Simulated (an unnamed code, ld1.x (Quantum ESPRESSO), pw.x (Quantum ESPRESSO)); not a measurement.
Equation-of-state test of one TM potential (Sn)

ld1.x (Quantum ESPRESSO) 7.5 input, shortened:

```
&input
   title='Sn', zed=50., rel=1, dft='PBE', iswitch=3,
   config='[Kr] 4d10 5s2 5p1.5 5d-2'
 /
 &inputp
   pseudotype=2, tm=.true., lloc=-2, rcloc=1.30,
   nlcc=.false.
 /
3
5S  1  0   2.00   0.00  1.65  1.65  0.0
5P  2  1   1.50   0.00  2.40  2.40  0.0
5D  3  2  -2.00   0.05  2.30  2.30  0.0
 &test
   configts(1)='5s2 5p1.5'
 /
```

Atomic tests: cutoffs needed: 30 Ry and 60 Ry (the cutoffs (Ry, on a coarse ladder) from which the occupation-weighted sum of valence levels, in a spherical-Bessel basis at the reference potential, stays within 10 and 1 mRy of its value at 400 Ry); ghost test: ghost state, extra bound levels that the all-electron valence spectrum of the same l lacks: s at -40.3 eV; a true bound ghost makes a file unfit for plane-wave use (spherical-Bessel basis up to 400 Ry, 20 bohr box); largest excitation error: +84 meV (all-electron minus pseudo) for 5s0 5p4, out of 7 test configurations.

Crystal test: fcc Sn in pw.x 7.5, no spin, 12³ k-points, Fermi–Dirac smearing 0.01 Ry, cutoffs 75/300 Ry. The reference is all-electron LAPW (unnamed code) with the same functional, mesh and smearing; V0 and B0 come from Birch–Murnaghan fits to the pressures at five volumes. Errors are pseudo minus all-electron; Δ is the rms difference of the E(V) curves that follow from these fits, minima aligned, over ±6 % about the mean V0. Mesh and smearing are coarse, so the numbers serve the comparison and aren't converged zero-temperature values; the lattice is a test structure that the element need not adopt.

All-electron: a0 = 4.820 Å (V0 = 28.00 Å³/atom), B0 = 46.5 GPa.

How far does the potential miss the all-electron equation of state?

mean pressure error (GPa): -2.66. The pressure does not cross zero within the volumes sampled, so no fit is given. This is a poor potential for the solid. Note: ghost state, extra bound levels that the all-electron valence spectrum of the same l lacks: s at -40.3 eV. A true bound ghost makes a file unfit for plane-wave use. The logarithmic derivative shows an extra or strongly shifted pseudo pole above the reference energy (d near 1.21 Ry).

```
V (Å³/atom)  P all-electron (GPa)  P pseudo (GPa)
     26.589                  2.74           -1.04
     27.288                  1.28           -1.73
     27.988                  0.02           -2.43
     28.688                 -1.06           -3.34
     29.387                 -1.99           -3.79
```

At the middle volume, how do free energy and pressure move when the wave cutoff is lowered (ecutrho kept at four times it)?

| cutoff (Ry) | shift of F (meV/atom) | shift of P (GPa) |
| --- | --- | --- |
| 34 | +403.1 | -2.76 |
| 45 | +305.5 | -3.30 |
| 60 | +36.2 | -1.58 |

The run at the middle volume (72 k-points, 66 iterations) took about 86 s on one core of a shared host (Neoverse-V2, 32 threads, 247 GiB, load 30).
